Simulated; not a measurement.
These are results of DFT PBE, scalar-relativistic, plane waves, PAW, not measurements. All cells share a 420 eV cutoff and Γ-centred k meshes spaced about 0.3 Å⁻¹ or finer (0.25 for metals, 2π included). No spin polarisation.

Temperature and zero-point effects are left out.

Compare these two cells of Cu3SbP4, each relaxed at this level.

A.

```
Cu Sb P
1.0
     3.85142    0.00000    0.00000
     0.00000    7.69030    0.00000
     0.00000    0.00000    5.24958
Cu Sb P
3 1 4
Cartesian
  1.9257 1.8515 1.3154
  0.0000 0.0000 3.8022
  1.9257 5.8388 1.3154
  0.0000 3.8452 4.0684
  0.0000 1.6523 0.1206
  1.9257 0.0000 2.6383
  0.0000 6.0380 0.1206
  1.9257 3.8452 2.3679
```

B.

```
Cu Sb P
1.0
     5.37988    0.00000    0.00000
     0.00000    5.37988    0.00000
     0.00000    0.00000    5.37988
Cu Sb P
3 1 4
Direct
  0.50000 0.50000 0.00000
  0.50000 0.00000 0.50000
  0.00000 0.50000 0.50000
  0.00000 0.00000 0.00000
  0.27155 0.27155 0.27155
  0.27155 0.72845 0.72845
  0.72845 0.27155 0.72845
  0.72845 0.72845 0.27155
```

Task: Which would you expect to be lower, and how large is the difference?

Result: B is lower, by 30 meV/atom. A has space group Pmm2 (No. 25), 19.4 Å³/atom and no gap on its mesh; B has space group P-43m (No. 215), 19.5 Å³/atom and no gap. Even the lower one lies +0.10 eV/atom against the reference forms of the elements (uncorrected), so neither is stable at this level. In A, Cu on a site of symmetry m is surrounded by 4 P at 2.25–2.28 Å; around Sb lie 4 P at 2.55–2.57 Å; around P on a site of symmetry m lie 3 Cu at 2.28 Å and 1 Sb at 2.55 Å; 3 more sites not described. In B, Cu is surrounded by 4 P at 2.27 Å; Sb has 4 P at 2.53 Å; around P lie 3 Cu at 2.27 Å and 1 Sb at 2.53 Å. Both come from trial cells of a structure search.

Spin–orbit coupling, which can matter for Sb, is left out. With atoms moved at random, B came back. A had no clear such test and can be a saddle point.

Wall time of the runs, where recorded: PBE phonon run, 3.9 min on 3 threads; PBE cell relaxation (2 runs, 8 atoms), 94 s to 13 min each on one thread. They ran on Arm Neoverse V1. Launch command of the longest: `dft run input.yaml --threads 1 --pin off --max-ram 2560MiB --backend cpu --events-out ev --progress --plain --runs-dir out`. This isn't a like-for-like benchmark. The hosts were shared, and the program was a development build.
